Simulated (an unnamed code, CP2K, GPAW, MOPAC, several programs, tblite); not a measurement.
# Many methods on one cell: BeSe (h-MgO type)

BeSe (h-MgO type) (it has left that coordination), relaxed with r2SCAN in the unnamed code, was computed with several methods. The symmetry is P6_3/mmc (No. 194, hexagonal); conventional cell a = 3.668 Å, c = 7.408 Å, 21.58 Å³ an atom. Be has 3 Se at 2.12 Å; Se has 3 Be at 2.12 Å. Simulation only: spin-unpolarised, and no claim that this is the phase found in nature.

```yaml
crystal:
  lattice:
    - [3.66776, 0.00000, 0.00000]
    - [-1.83388, 3.17638, 0.00000]
    - [0.00000, 0.00000, 7.40829]
  atoms:
    - { symbol: Be, position: [0.33333, 0.66667, 0.25000] }
    - { symbol: Be, position: [0.66667, 0.33333, 0.75000] }
    - { symbol: Se, position: [0.66667, 0.33333, 0.25000] }
    - { symbol: Se, position: [0.33333, 0.66667, 0.75000] }
```

Gaps and times are for a single point on this cell; volume and bulk modulus come from each method's own relaxation or energy curve at fixed shape, which is too stiff where a cell has free coordinates or axes. Times are rough, from shared hosts (Arm Neoverse V1), and each method has its own mesh and cell size. A double dagger marks a value from a curve with shape and coordinates held. PM6 (MOPAC): levels, charges or heat of formation failed a check of plausibility, so no values are given. PM6 (MOPAC), PM7 (MOPAC), GFN1-xTB (tblite), GFN2-xTB (tblite) treat a cluster of cells at its zone centre, which samples few k points: where these miss a band edge, the gap comes out too large for that reason alone. Gaps from k meshes are read at a limited set of points (mesh, symmetry points, PBE's band edges), so each method's own least gap may be somewhat smaller. xTB and the PM methods were fitted mostly to molecules, and can miss a solid's gap by electronvolts. Minimal bases can be far off for gaps. Curves at held shape can't give the bulk modulus of a layered or molecular crystal, so none is listed. GLLB-SC's gap includes the derivative discontinuity. d marks a direct gap, i an indirect one (no mark: not told apart), a dash a value that wasn't computed or didn't pass its checks.

```csv
method,kind,gap (eV),own volume (Å³/atom),bulk modulus (GPa),atoms computed,processor time
light PBE (260 eV and a coarse mesh),light plane-wave,3.37 i,–,–,4,1.4 s
PM6 (MOPAC),semi-empirical,–,–,–,72,–
PM7 (MOPAC),semi-empirical,4.75,–,–,72,–
GFN1-xTB (tblite),tight binding,1.85,21.36‡,–,72,–
PBE/single zeta (GPAW),small basis,2.67 i,–,–,4,–
PBE/SZV (CP2K),small basis,2.96 i,–,–,4,–
GFN2-xTB (tblite),tight binding,4.16,23.28‡,–,72,–
PBE,semilocal,3.35 i,23.35,–,4,6.7 s
PBE/DZVP (CP2K),small basis,3.70 i,–,–,4,–
r2SCAN,semilocal,3.89 i,21.58,–,4,16 s
GLLB-SC (GPAW),model potential,5.84,–,–,4,–
```

Against r2SCAN (3.89 eV) and with closed or daggered gaps left aside, the nearest gap at the points sampled is that of PBE/DZVP (CP2K) (-0.19 eV) and the farthest that of GFN1-xTB (tblite) (-2.04 eV). r2SCAN is only a yardstick of convenience: semilocal gaps usually lie below measured ones, which GLLB-SC and hybrids aim to mend.

Volumes against r2SCAN's: PBE +8.2 %.

Spin-orbit coupling is left out.
